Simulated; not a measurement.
The elements of this relaxed trial crystal are hidden behind letters.

```
lattice vectors (Å)
  -1.9636    5.8936    2.7795
   1.9636   -5.8936    2.7795
   1.9636    5.8936   -2.7795
fractional positions
X 0.2089 0.1289 0.0800
X 0.7911 0.8711 0.9200
X 0.5489 0.1289 0.4200
X 0.4511 0.8711 0.5800
Z 0.1333 0.8833 0.2500
Z 0.8667 0.1167 0.7500
```

Computed with an electronic-structure code, DFT PBE, scalar-relativistic, plane waves, PAW. Settings of the last relaxation (6-atom cell): 420 eV, 12×12×12 k points, Gaussian smearing of 0.02 eV, no spin polarisation.

| Quantity | Value |
| --- | --- |
| Space group | Imma (No. 74) |
| Conventional cell | a = 3.927 Å, b = 11.787 Å, c = 5.559 Å |
| Volume per atom | 21.44 Å³ |
| Density | 3.32 g/cm³ |
| Formation energy | +0.012 eV/atom |
| Gap on the 12×12×12 mesh of the 6-atom cell | 0.49 eV |

Energies are uncorrected and count from the elements' standard states at the same level.

Task: X is a p-block element of period 3 and Z is a p-block element of period 4. Which elements are they?

Result: X = Si, Z = Ge, so the formula is Si2Ge. Density times volume gives a mean mass of 3.32 × 21.44/1.6605 = 42.9 u per atom, and this set has 42.9 u. Around Si lie 3 Si at 2.37–2.38 Å and 1 Ge at 2.42 Å; Ge is surrounded by 2 Si at 2.42 Å and 2 Ge at 2.46 Å. Other sets within the hints have nearly the same mass, so mass alone doesn't settle it; this one was computed.

Kohn–Sham gaps at this level usually fall short of measured ones. Symmetry constrained the relaxation, so the result can be a saddle point.

Run times: of two of the runs behind this (PBE cell relaxation; inputs of 6 atoms), the shorter took 11 s of wall time and the longer 1.9 min, on one thread of Intel Xeon 6975P-C (Granite Rapids). Launch command: `dft run input.yaml --threads 1 --pin off --max-ram 2560MiB --backend cpu --events-out ev --progress --plain --runs-dir out`. The hosts were shared with other jobs. The program was a development build.
